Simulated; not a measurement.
Level of theory: DFT PBE, scalar-relativistic, plane waves, PAW. Each cell gets a short relaxation within its symmetry: 420 eV, a coarse mesh through Γ, smearing of 0.2 eV, at most 16 steps to 0.08 eV/Å and 0.8 GPa. No spin polarisation. Energies are free energies per atom, good to about 0.1 eV/atom between metallic cells, end volumes are rough, and groups of ends are read at 0.1 Å.

Two unrelaxed guesses for RbLaSn3:

A.

```
CELL_PARAMETERS angstrom
7.41819 0.00000 0.00000
-3.70909 6.42434 0.00000
0.00000 0.00000 6.11869
ATOMIC_POSITIONS crystal
Rb 0.33333 0.66667 0.75520
Rb 0.66667 0.33333 0.25520
La 0.00000 0.00000 0.52376
La 0.00000 0.00000 0.02376
Sn 0.15322 0.30644 0.27535
Sn 0.30644 0.15322 0.77535
Sn 0.84678 0.15322 0.77535
Sn 0.84678 0.69356 0.77535
Sn 0.69356 0.84678 0.27535
Sn 0.15322 0.84678 0.27535
```

B.

```
CELL_PARAMETERS angstrom
5.55936 0.00000 0.00000
-2.77968 4.81455 0.00000
0.00000 0.00000 11.75151
ATOMIC_POSITIONS crystal
Rb 0.00000 0.00000 0.00000
Rb 0.00000 0.00000 0.50000
La 0.00000 0.00000 0.25000
La 0.00000 0.00000 0.75000
Sn 0.41716 0.00000 0.25000
Sn 0.00000 0.41716 0.25000
Sn 0.58284 0.58284 0.25000
Sn 0.58284 0.00000 0.75000
Sn 0.00000 0.58284 0.75000
Sn 0.41716 0.41716 0.75000
```

Task: Which is lower as given, and which after relaxing?

Result: As given, A is lower by 0.21 eV/atom. Relaxed, A is lower by 0.25 eV/atom, so the order holds. A goes from P6_3mc at 29.2 Å³/atom to P6_3/mmc at 38.8 Å³/atom and gains 2.23 eV/atom. B goes from P6_3/mcm at 31.5 Å³/atom to P6/mmm at 54.2 Å³/atom and gains 2.19 eV/atom. The closest pair in A goes from La–Sn at 2.49 Å to Sn–Sn at 2.90 Å. The closest pair in B goes from La–Sn at 2.32 Å to La–Sn at 3.20 Å. At the end: counting all near atoms (those within 1.25 times the shortest distance at each site; a plus sign parts nearer from farther groups), A has Rb 6+6, La 6+2, Sn 2+2 and B has Rb 2, La 6+2, Sn 6.

Run times: of two of the runs behind this (PBE cell relaxation; inputs of 10 atoms), the shorter needed 7.3 min of wall time and the longer 9.9 min, on one thread of Intel Xeon at 2.5 GHz (Skylake/Cascade Lake). Launch command: `dft run input.yaml --threads 1 --pin off --max-ram 2560MiB --backend cpu --events-out ev --progress --plain --runs-dir out`. The hosts were shared with other jobs. The program was a development build.
